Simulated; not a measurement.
## SrMoO3: relaxation

The command:

```bash
dft run input.yaml --threads 2 --pin off --max-ram 4096MiB --backend cpu --events-out ev --progress --plain --runs-dir out
```

The input file (plane waves):

```yaml
crystal:
  lattice:
    - [4.00292172, 0.0, 0.0]
    - [0.0, 4.00292172, 0.0]
    - [0.0, 0.0, 4.00292172]
  atoms:
    - { symbol: Mo, position: [0.0, 0.0, 0.0], spin: 2.0 }
    - { symbol: O, position: [0.5, 0.0, 0.0] }
    - { symbol: O, position: [0.0, 0.5, 0.0] }
    - { symbol: O, position: [0.0, 0.0, 0.5] }
    - { symbol: Sr, position: [0.5, 0.5, 0.5] }
kpoints:
  mp_grid: { grid: [6, 6, 6], shift: [0, 0, 0] }
magnetization:
  spin_polarized: true
scf:
  occupations: { method: fermi_dirac }
  lower_state_search: "off"
hamiltonian:
  pseudopotentials: { kind: paw }
  xc: pbe
  hubbard:
    projectors: all-electron-ortho-atomic
    sites: [{ species: Mo, l: d, u_eff: 2.76 }]
basis:
  ecutwfc: 420
  fft_grid_basis: typed
relax:
  max_steps: 80
  cell: { p_target: 0.0 }
  f_tol: 0.03
output:
  forces: true
  stress: true
  eigenvalues: true
  bader: true
  populations: true
  elf: true
  write_potential: true
  volumetric_format: npy
  dos:
    e_range: [-12, 8]
    de: 0.05
    projected: { site_lists: { Mo: [Mo], O: [O], Sr: [Sr] } }
checkpoint:
  read: saved_state
```

Origin of the cell: a known structure type with other elements, at an estimated volume, so it need not be a known compound.

The smearing width isn't typed, so it takes its default of 0.1 eV.

The saved state is a converged single point of the same cell, with its larger moments on Mo1 up.

Steps («new basis» is an SCF on plane waves selected anew at the same cell):

```json
{"step": "1", "ΔF (meV/atom)": "0.0", "max force component (eV/Å)": "0.000", "P (GPa)": "5.17", "volume (Å³)": "64.14", "SCF iterations": "10", "step was": "accepted"}
{"step": "2", "ΔF (meV/atom)": "-4.4", "max force component (eV/Å)": "0.000", "P (GPa)": "-0.62", "volume (Å³)": "66.21", "SCF iterations": "6", "step was": "accepted"}
{"step": "3", "ΔF (meV/atom)": "-4.6", "max force component (eV/Å)": "0.000", "P (GPa)": "-0.02", "volume (Å³)": "65.99", "SCF iterations": "4", "step was": "accepted"}
{"step": "4", "ΔF (meV/atom)": "-6.1", "max force component (eV/Å)": "0.000", "P (GPa)": "0.17", "volume (Å³)": "65.99", "SCF iterations": "7", "step was": "new basis"}
{"step": "5", "ΔF (meV/atom)": "-6.1", "max force component (eV/Å)": "0.000", "P (GPa)": "0.00", "volume (Å³)": "66.05", "SCF iterations": "4", "step was": "accepted"}
{"step": "6", "ΔF (meV/atom)": "-6.1", "max force component (eV/Å)": "0.000", "P (GPa)": "0.01", "volume (Å³)": "66.05", "SCF iterations": "7", "step was": "new basis"}
```

Step 1, with forces in eV/Å:

```xyz
5
Lattice="4.003 0.000 0.000 0.000 4.003 0.000 0.000 0.000 4.003" Properties=species:S:1:pos:R:3:forces:R:3 pbc="T T T" step=1
Mo    0.000    0.000    0.000    0.000    0.000    0.000
O     2.001    0.000    0.000    0.000    0.000    0.000
O     0.000    2.001    0.000    0.000    0.000    0.000
O     0.000    0.000    2.001    0.000    0.000    0.000
Sr    2.001    2.001    2.001    0.000    0.000    0.000
```

Step 2, with forces in eV/Å:

```xyz
5
Lattice="4.046 0.000 0.000 0.000 4.046 0.000 0.000 0.000 4.046" Properties=species:S:1:pos:R:3:forces:R:3 pbc="T T T" step=2
Mo    0.000    0.000    0.000    0.000    0.000    0.000
O     2.023    0.000    0.000    0.000    0.000    0.000
O     0.000    2.023    0.000    0.000    0.000    0.000
O     0.000    0.000    2.023    0.000    0.000    0.000
Sr    2.023    2.023    2.023    0.000    0.000    0.000
```

Step 4, with forces in eV/Å:

```xyz
5
Lattice="4.041 0.000 0.000 0.000 4.041 0.000 0.000 0.000 4.041" Properties=species:S:1:pos:R:3:forces:R:3 pbc="T T T" step=4
Mo    0.000    0.000    0.000    0.000    0.000    0.000
O     2.020    0.000    0.000    0.000    0.000    0.000
O     0.000    2.020    0.000    0.000    0.000    0.000
O     0.000    0.000    2.020    0.000    0.000    0.000
Sr    2.020    2.020    2.020    0.000    0.000    0.000
```

Step 6, with forces in eV/Å:

```xyz
5
Lattice="4.042 0.000 0.000 0.000 4.042 0.000 0.000 0.000 4.042" Properties=species:S:1:pos:R:3:forces:R:3 pbc="T T T" step=6
Mo    0.000    0.000    0.000    0.000    0.000    0.000
O     2.021    0.000    0.000    0.000    0.000    0.000
O     0.000    2.021    0.000    0.000    0.000    0.000
O     0.000    0.000    2.021    0.000    0.000    0.000
Sr    2.021    2.021    2.021    0.000    0.000    0.000
```

```
Free energy lowered by                                  : 6.1 meV/atom
Volume change                                           : 2.98 %
Final pressure                                          : 0.01 GPa
Relaxation steps listed                                 : 6
Gap on the mesh                                         : none (metal)
Site moments at the end (small spheres, which read low) : Mo1 +1.1 μB
Total moment                                            : 1.99 μB
```

Caveats: the magnetic state was chosen at the start cell and may not be the lowest after relaxing; the relaxation held the start's symmetry, so the end may be a saddle point.

Time: 30 s on 2 threads of Arm Neoverse V2, on a shared host, peak memory 0.41 GiB, from a saved density.
